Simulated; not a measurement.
# Al: from a guess to a relaxed structure, part 3 of 3

The task: take a trial cell of Al to zero force and stress.

DFT PBE, scalar-relativistic, plane waves, PAW. The steps go on from the part before.

### Step 5. The same system, input altered

The input, input.yaml:

```yaml
crystal:
  lattice:
    - [7.7052937429, 0.0, 0.0]
    - [-3.8526468714, 6.672980125, 0.0]
    - [0.0, 0.0, 5.3005208008]
  atoms:
    - { symbol: Al, position: [0.3333333333, 0.6666666667, 0.2433851044] }
    - { symbol: Al, position: [0.3333333333, 0.6666666667, 0.7566148956] }
    - { symbol: Al, position: [0.6666666667, 0.3333333333, 0.7566148956] }
    - { symbol: Al, position: [0.6666666667, 0.3333333333, 0.2433851044] }
    - { symbol: Al, position: [0.3346163621, 0.0, 0.5006402518] }
    - { symbol: Al, position: [0.0, 0.3346163621, 0.5006402518] }
    - { symbol: Al, position: [0.6653836379, 0.6653836379, 0.5006402518] }
    - { symbol: Al, position: [0.0, 0.6653836379, 0.4993597482] }
    - { symbol: Al, position: [0.6653836379, 0.0, 0.4993597482] }
    - { symbol: Al, position: [0.3346163621, 0.3346163621, 0.4993597482] }
basis:
  ecutwfc: 420
kpoints:
  mp_grid: { grid: [6, 6, 8] }
hamiltonian:
  xc: pbe
scf:
  occupations: { method: gaussian, width: 0.1 }
  convergence: { dr2_threshold: 1.0e-16 }
  max_iter: 50
output:
  forces: true
  eigenvalues: true
  stress: true
```

On the command line:

```
dft run input.yaml --threads 1 --pin off --max-ram 2560MiB --backend cpu --events-out ev --progress --plain --runs-dir out
```

What it wrote, cut to the lines that bear on the results:

```text
Warning: RAYON_NUM_THREADS=1 ignored (pool sized by the plan → 1); use --threads N
[...]
Pseudopotentials: kind: paw
Pseudopotential: Al, paw, valence charge 3, recommended cutoff 420 eV (normal), Al.paw
Functional definition: PBE
[...]
Crystal: 10 atoms, lattice volume = 272.538 Å³
Basis set: ecut = 420 eV, 5339 PW (Γ), exchange–correlation on 108×108×72 points (8 copies of the dense FFT grid, shifted against one another)
[...]
  atom   5  Al    -0.00013273     0.00000000    -0.00089191
  atom   6  Al     0.00006637    -0.00011495    -0.00089191
  atom   7  Al     0.00006637     0.00011495    -0.00089191
  atom   8  Al    -0.00006637     0.00011495     0.00089191
[...]
--- Stress (GPa, compression-positive) ---
        0.021348      -0.000000       0.000000
       -0.000000       0.021348      -0.000000
        0.000000      -0.000000      -0.011405
  P = ⅓ Tr σ = 0.0104 GPa (0.104 kbar)
--- Band table (eV; the first three rows and the last of 44) ---
[... band rows left out ...]
[...]
```

Run time: 51 s. Hardware: 1 thread of Intel Xeon at 2.50GHz (Skylake/Cascade Lake), shared host; peak memory 0.58 GiB.

### Step 6. Can this result be trusted?

This run ends as converged. Convergence says nothing about whether the input makes sense.

The suspect setting: scf.convergence.dr2_threshold is 1.0e-16. The risk: threshold needlessly tight. No harm here: the energy lies within 1 meV an atom of the sound run's.

To undo it: delete scf.convergence.dr2_threshold (the default then holds).

```tsv
run	ending	energy change	pressure (GPa)	gap (eV)	force (eV/Å)	cycles	time
step 4	converged	0	0.0	0.00	0.00	-	7.2 min
altered	converged	0.0 meV/atom	0.0	0.00	0.00	13	51 s
```

With the changed convergence setting the energy agrees within 0.5 meV/atom.

### Step 7. Summary of results

The summary covers parts 1 to 3. Changes of volume or cell count from the first structure of part 1.

| quantity | value |
| --- | --- |
| symmetry at the end (tolerance 0.05 Å) | space group P6/mmm (No. 191) |
| conventional cell | a = 7.705 Å, b = 7.705 Å, c = 5.301 Å, α = 90.00°, β = 90.00°, γ = 120.00° |
| volume | 27.25 Å³/atom |
| energy over the standard state | +0.48 eV/atom |
| gap on the mesh | none (metal) |

In words: The symmetry goes from space group P-31m (No. 162) to space group P6/mmm (No. 191) (read at 0.05 Å; 0.001 Å gives P-31m (No. 162)), and the volume per atom grows by 35.4 % from the first guess. It lies above the element's standard state, so it is metastable at best. No finished test with a distortion of lower symmetry is shown, so the end may be a saddle point.
